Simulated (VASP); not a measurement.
Runs of VASP 6.6.1 on LaP. It takes space group P4/mmm (No. 123, tetragonal). The conventional cell has a = 3.873 Å, b = 3.873 Å, c = 3.215 Å, α = 90.00°, β = 90.00°, γ = 90.00°. Around La (site symmetry 4/mmm) lie 8 P at 3.18 Å and 2 La at 3.21 Å. P (site symmetry 4/mmm) is surrounded by 8 La at 3.18 Å and 2 P at 3.21 Å. The cell was built by a generator and needn't be a form met in nature.

```csv
task,cell,k mesh,cutoff (eV),gap on the mesh (eV),pressure (GPa),relaxed volume (Å³/atom)
relaxation of cell and atoms,relaxed,12 × 12 × 14,600,none,0.0,24.12
relaxation of cell and atoms,relaxed,12 × 12 × 12,600,none,0.0,(a)
single point,"P4/mmm, 24.14 Å³/atom",12 × 12 × 14,520,none,-0.1,-
single point,"Fm-3m, 27.73 Å³/atom",12 × 12 × 12,520,none,-0.1,-
```

Alike in all rows: level PBE; potentials or basis VASP PAW PBE potentials, release 64 (La, P); no spin polarisation; smearing gaussian 0.05 eV.

**Question.** Estimate the missing entries.

**Answer.** (a) 27.67.

A k mesh can miss the band edges, and the runs leave out spin-orbit coupling on La.

A gap of «none» marks a metal or a gap under the smearing width.

Wall times with 2 atoms in the input: PBE single point (2 runs), 47 s to 3.5 min each; PBE cell relaxation (2 runs), 7.2 to 26 min each. They ran on one MPI rank of Intel Xeon Platinum 8259CL (Skylake/Cascade Lake). The times give a sense of scale, and aren't a controlled comparison. The hosts were shared, so the times are rough.
